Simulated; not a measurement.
**VAs: single run**

Launch command:

```bash
dft run input.yaml --threads 1 --pin off --max-ram 2560MiB --backend cpu --events-out ev --progress --plain --runs-dir out
```

input.yaml:

```yaml
crystal:
  lattice:
    - [2.82604315, 2.82604315, 0.0]
    - [-2.82604315, 2.82604315, 0.0]
    - [0.0, 0.0, 5.65208631]
  atoms:
    - { symbol: V, position: [0.0, 0.0, 0.0], spin: -2.2 }
    - { symbol: V, position: [0.5, 0.5, 0.5], spin: -2.2 }
    - { symbol: As, position: [0.5, 0.0, 0.25], spin: 0.3 }
    - { symbol: As, position: [0.0, 0.5, 0.75], spin: 0.3 }
kpoints:
  mp_grid: { grid: [5, 5, 3], shift: [0, 0, 0] }
magnetization:
  spin_polarized: true
scf:
  occupations: { method: gaussian, width: 0.0258 }
  mixing: { preconditioner: resta }
hamiltonian:
  pseudopotentials: { kind: paw }
  xc: pbe
  hubbard:
    sites: [{ species: V, l: d, u_eff: 5.86 }]
    projectors: all-electron-ortho-atomic
basis:
  ecutwfc: 420
output:
  forces: true
  stress: true
  eigenvalues: true
```

Origin of the cell: a known structure type with other elements, at an estimated volume, so it need not be a known compound.

Output (shortened):

```
SCF iter   1: F=—  HF=-15526.127887 eV  Δρ=3.29e-2  dr2=2.03e0  dr2_m=4.17e-1  M=-4.000 μB ∫|m|=5.465 μB
SCF iter   2: F=—  HF=-15526.752689 eV  Δρ=3.25e-2  dr2=1.32e0  dr2_m=2.25e-1  M=-4.107 μB ∫|m|=6.469 μB  defer=54
SCF iter   3: F=—  HF=-15527.121313 eV  Δρ=1.54e-2  dr2=6.61e-1  dr2_m=1.05e-2  M=-4.107 μB ∫|m|=6.571 μB  defer=54
SCF iter   4: F=—  HF=-15527.754653 eV  Δρ=3.83e-2  dr2=2.11e0  dr2_m=1.96e-1  M=-4.000 μB ∫|m|=5.913 μB  defer=56
SCF iter   5: F=—  HF=-15527.629352 eV  Δρ=5.81e-3  dr2=1.85e-2  dr2_m=7.93e-3  M=-4.240 μB ∫|m|=6.333 μB  defer=59
SCF iter   6: F=—  HF=-15527.871795 eV  Δρ=1.15e-2  dr2=2.09e-1  dr2_m=2.27e-2  M=-4.317 μB ∫|m|=6.462 μB  defer=58
SCF iter   7: F=—  HF=-15527.962942 eV  Δρ=4.08e-3  dr2=3.54e-3  dr2_m=6.11e-3  M=-4.242 μB ∫|m|=6.281 μB  defer=58
SCF iter   8: F=—  HF=-15528.056021 eV  Δρ=5.26e-3  dr2=1.42e-2  dr2_m=8.37e-3  M=-4.235 μB ∫|m|=6.181 μB  defer=58
SCF iter   9: F=—  HF=-15528.125542 eV  Δρ=6.29e-3  dr2=2.91e-2  dr2_m=1.07e-2  M=-4.158 μB ∫|m|=6.094 μB  defer=59
SCF iter  10: F=—  HF=-15528.231893 eV  Δρ=7.07e-3  dr2=4.40e-2  dr2_m=1.45e-2  M=-4.003 μB ∫|m|=5.923 μB  defer=59
[… 3 lines left out …]
SCF iter  14: F=—  HF=-15528.341319 eV  Δρ=5.29e-4  dr2=1.53e-4  dr2_m=1.25e-4  M=-4.000 μB ∫|m|=5.424 μB  defer=56
SCF iter  15: F=—  HF=-15528.341885 eV  Δρ=1.77e-4  dr2=1.33e-5  dr2_m=1.73e-5  M=-4.000 μB ∫|m|=5.396 μB  defer=56
SCF iter  16: F=—  HF=-15528.341928 eV  Δρ=1.71e-4  dr2=8.04e-5  dr2_m=7.31e-6  M=-4.000 μB ∫|m|=5.378 μB  defer=56
SCF iter  17: F=—  HF=-15528.341928 eV  Δρ=1.28e-4  dr2=3.47e-5  dr2_m=5.07e-6  M=-4.000 μB ∫|m|=5.374 μB  defer=56
SCF iter  18: F=—  HF=-15528.341948 eV  Δρ=3.03e-5  dr2=7.55e-7  dr2_m=3.04e-7  M=-4.000 μB ∫|m|=5.377 μB  defer=56
SCF iter  19: F=—  HF=-15528.341953 eV  Δρ=2.11e-5  dr2=6.66e-7  dr2_m=8.26e-8  M=-4.000 μB ∫|m|=5.378 μB  defer=56
SCF iter  20: F=—  HF=-15528.341957 eV  Δρ=1.04e-5  dr2=1.84e-7  dr2_m=2.41e-8  M=-4.000 μB ∫|m|=5.377 μB  defer=56
SCF iter  21: F=—  HF=-15528.341958 eV  Δρ=9.67e-6  dr2=1.68e-7  dr2_m=1.19e-8  M=-4.000 μB ∫|m|=5.377 μB
SCF iter  22: F=—  HF=-15528.341958 eV  Δρ=8.02e-6  dr2=1.15e-7  dr2_m=6.74e-9  M=-4.000 μB ∫|m|=5.377 μB
SCF iter  23: F=-15528.341958 eV  HF=-15528.341958 eV  Δρ=3.93e-6  dr2=3.01e-8  dr2_m=1.48e-9  M=-4.000 μB ∫|m|=5.377 μB
an SCF along what the orbitals of the run's state read of its open shells (or to have them read: on a GPU, or by another smearing), with 14 of the crystal's symmetry operations given up (24 k […]
SCF converged after 2 iterations
Stability not told: the SCF's own minimisation came to no verdict on its close; the lowest value that the minimisation read is 2.8e-2 (residual 6.4e-4): no lower mode is shown, and none is ruled out
Magnetization: -4.0000 μB (26.0000 up, 30.0000 down)
Absolute magnetization: 6.0822 μB (∫|ρ↑−ρ↓|, with the PAW one-centre terms)
Spin contamination: 0.9279 ħ² per cell (⟨S²⟩ above its minimum at these occupations)
Per-site moments (μB) at R_I (Å): [(-2.199090, 1.009563), (-2.199090, 1.009563), (0.317879, 1.009563), (0.317879, 1.009563)]
Free energy (F): -15528.544112 eV
Harris-Foulkes:  -15528.544112 eV  (|F-HF|=5.86e-10)
Internal energy: -15528.543722 eV  (E = F + TS)
E sigma→0 (E₀):  -15528.543917 eV
Entropy (-TS):   -0.000390 eV (-0.097 meV/atom)
Fermi energy:    8.332096 eV
--- Per-component energies (eV) ---
  E_band       = -978.217208
  E_kinetic    = 878.041687
  E_local      = -6543.999842  (includes V_loc(G=0)·N_el)
  E_nonlocal   = -1422.760472
  E_hartree    = 3271.956285
  E_xc         = -417.499077
  E_vxc        = -486.408219  (∫ρ·V_xc dr)
  E_hubbard    = 5.357280  (on-site DFT+U / exact-exchange correction)
  E_vhub       = -10.023709  (the Hubbard potential's part of the band-sum identity)
  E_paw        = -5900.643543  (= ΣΔE_a)
  E_vpaw       = 63.019405  (= ΣTr[D̂ρ^β])
  E_aug_tail   = 0.000531  (compensation charges beyond the density's cutoff)
  E_ewald      = -5398.996571
  E_smearing   = -0.000390  (= −TS)
  Σ components = -15528.544112   (vs F -15528.544112, Δ=0.00e0)
--- Forces (eV/Å), atoms counted from 1 ---
  atom   1  V     -0.220653     0.220653     0.329529
  atom   2  V      0.220653    -0.220653     0.329529
  atom   3  As    -0.108353     0.108353    -0.329539
  atom   4  As     0.108353    -0.108353    -0.329539
  max |Σ_I F_I| component: 2.17e-5 eV/Å
--- Stress (GPa, compression-positive) ---
       13.485796       0.972056       0.000000
        0.972056      13.485796       0.000000
        0.000000       0.000000      14.060968
  P = ⅓ Tr σ = 13.6775 GPa (136.775 kbar)
Occupation matrices written to <dir>
```

Caveats: one start, so the magnetic state may not be the lowest; the k mesh is coarse if the cell is a metal.

The run took 4.4 min on 1 thread of Arm Neoverse V2, on a shared host, peak memory 0.69 GiB, from the program's own first density.
